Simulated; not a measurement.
Computed with DFT PBE, scalar-relativistic, plane waves, PAW. All cells share a 420 eV cutoff and Γ-centred k meshes spaced about 0.3 Å⁻¹ or finer (0.25 for metals, 2π included). No spin polarisation.

All energies are static (0 K, no zero-point motion).

Two forms of Sn2GeO3 were relaxed alike.

A. Space group P4/nmm (No. 129), tetragonal, a = 3.793 Å, c = 14.817 Å. Sn on its first site has 4 O at 2.24 Å; Sn on its second site has 4 O at 2.24 Å; around Ge lie 4 O at 2.14 Å; O on a site of symmetry 2mm is surrounded by 2 Ge at 2.14 Å, 2 Sn at 2.24 Å and 4 O at 2.68 Å; O on a site of symmetry -4m2 has 4 Sn at 2.24 Å and 4 O at 2.68 Å.

B. Space group P4/nmm (No. 129), tetragonal, a = 3.792 Å, c = 14.701 Å. Sn on its first site has 4 O at 2.24 Å; Sn on its second site has 4 O at 2.24 Å; around Ge lie 4 O at 2.13 Å; around O on a site of symmetry 2mm lie 4 Sn at 2.24 Å and 4 O at 2.68 Å; around O on a site of symmetry -4m2 lie 4 Ge at 2.13 Å and 4 O at 2.68 Å.

**Question.** Which arrangement of the elements on these sites is preferred, and by what margin?

**Answer.** B is lower, by 8 meV/atom. The two share one framework of sites and differ in which element sits where. A has space group P4/nmm (No. 129), 17.8 Å³/atom and a gap of 0.64 eV on its mesh; B has space group P4/nmm (No. 129), 17.6 Å³/atom and a gap of 0.84 eV. Counting O atoms around Ge and Sn (those within 1.25 times the shortest such distance or 1.15 times the sum of covalent radii), A and B both have Sn 4, Ge 4. Both come from trial cells of a structure search.

No dispersion correction is applied, so the spacing and binding between layers, chains or molecules are poorly described (P4/nmm at 17.8 Å³/atom, P4/nmm at 17.6 Å³/atom), and this can change margins and order among such cells. Kohn–Sham gaps at this level usually fall short of measured ones. With atoms moved at random, A (by 9 meV/atom) and B (by 9 meV/atom) fell into a lower structure.

Run times: of two of the runs behind this (PBE cell relaxation; inputs of 12 atoms), the shorter took 13 min of wall time and the longer 14 min, on one thread of Intel Xeon at 2.7 GHz. Launch command: `dft run input.yaml --threads 1 --pin off --max-ram 2560MiB --backend cpu --events-out ev --progress --plain --runs-dir out`. The hosts were shared, and the program was a development build.
